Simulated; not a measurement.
Cu Kα1 powder pattern (kinematic, no thermal factors).
```json
{"2θ (°)": "24.00", "relative intensity": "13"}
{"2θ (°)": "34.20", "relative intensity": "100"}
{"2θ (°)": "42.21", "relative intensity": "4"}
{"2θ (°)": "49.14", "relative intensity": "18"}
{"2θ (°)": "55.41", "relative intensity": "5"}
{"2θ (°)": "61.23", "relative intensity": "36"}
{"2θ (°)": "72.04", "relative intensity": "11"}
{"2θ (°)": "77.17", "relative intensity": "3"}
{"2θ (°)": "82.21", "relative intensity": "15"}
{"2θ (°)": "87.19", "relative intensity": "2"}
```

The pattern is computed from a structure relaxed with DFT PBE, scalar-relativistic, plane waves, PAW, and for the lanthanide a 4f-in-core norm-conserving potential. No spin polarisation. Its elements are Pr, Zn.

Problem. Give the structure.

Solution. PrZn.
Space group Pm-3m (No. 221). a = 3.705 Å, b = 3.705 Å, c = 3.705 Å, α = 90.00°, β = 90.00°, γ = 90.00°
```tsv
atom	site	symmetry	x	y	z
Pr	1a	m-3m	0.0000	0.0000	0.0000
Zn	1b	m-3m	0.5000	0.5000	0.5000
```

A pattern alone doesn't exclude other cells with like lines; this is the one computed.

The cell was reached from a generator's guess, though it ends in a space group that the Crystallography Open Database lists for this formula.

The lanthanide is trivalent by construction, without f bands, f moments or other valences.

Wall time of the runs with 2 atoms in the input, where recorded: PBE single point, 28 s; PBE cell relaxation, 34 s. They ran on one thread of Arm Neoverse V2. Launch command: `dft run input.yaml --threads 1 --pin off --max-ram 2560MiB --backend cpu --events-out ev --progress --plain --runs-dir out`. Each time covers all that its run computed. The hosts were shared, so the times are rough. The program was a development build.
